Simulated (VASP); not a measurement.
## BaO: work function with PBE

BaO, a slab with vacuum:

```
Ba O
1.0
     3.96827    0.00000    0.00000
     0.00000    3.96827    0.00000
     0.00000    0.00000   22.41797
Ba O
4 4
Cartesian
  3.9683 0.0000 7.0165
  1.9841 1.9841 9.7751
  0.0000 3.9683 12.6429
  1.9841 1.9841 15.4015
  1.9841 1.9841 7.1720
  0.0000 0.0000 9.6541
  1.9841 1.9841 12.7638
  0.0000 0.0000 15.2460
```

The cell was built by a generator and needn't be a form met in nature.

```yaml
Program: VASP 6.6.1
Task: work function
Functional: PBE
Potentials_or_basis: VASP PAW PBE potentials, release 64 (Ba_sv, O)
Cutoff: 700 eV
k_mesh: 7 × 7 × 1
Occupations: gaussian, width 0.03 eV
Spin: no spin polarisation
Dipole_correction: yes
Further_INCAR_settings: ALGO = Normal; EDIFF = 1e-06
```

- Largest force: 0.009 eV/Å
- Band gap on the k mesh: 2.06 eV, indirect (least direct gap 2.12 eV)
- Ionisation potential of the upper face: 3.10 eV

Forces in eV/Å, atoms in the order of the input:
```
Ba   0.000  0.000  0.006
Ba   0.000  0.000  0.003
Ba   0.000  0.000 -0.003
Ba   0.000  0.000 -0.006
O    0.000  0.000  0.009
O    0.000  0.000  0.002
O    0.000  0.000 -0.002
O    0.000  0.000 -0.009
```

Levels at points of the mesh, in eV from the valence-band top:
```tsv
k point	band 29	band 30	band 31	band 32	band 33	band 34	band 35	band 36
(0.00, 0.00, 0.00)	-0.07	-0.07	-0.06	-0.06	2.06	2.27	2.32	2.80
```

It took 110 s on 2 MPI ranks on Intel(R) Xeon(R) 6975P-C (Granite Rapids), on a shared host, peak memory 0.6 GiB a rank.

Caveat: spin-orbit coupling is left out, which moves the levels of the heavy elements. PBE gaps usually lie below the measured ones, often by a third to a half.
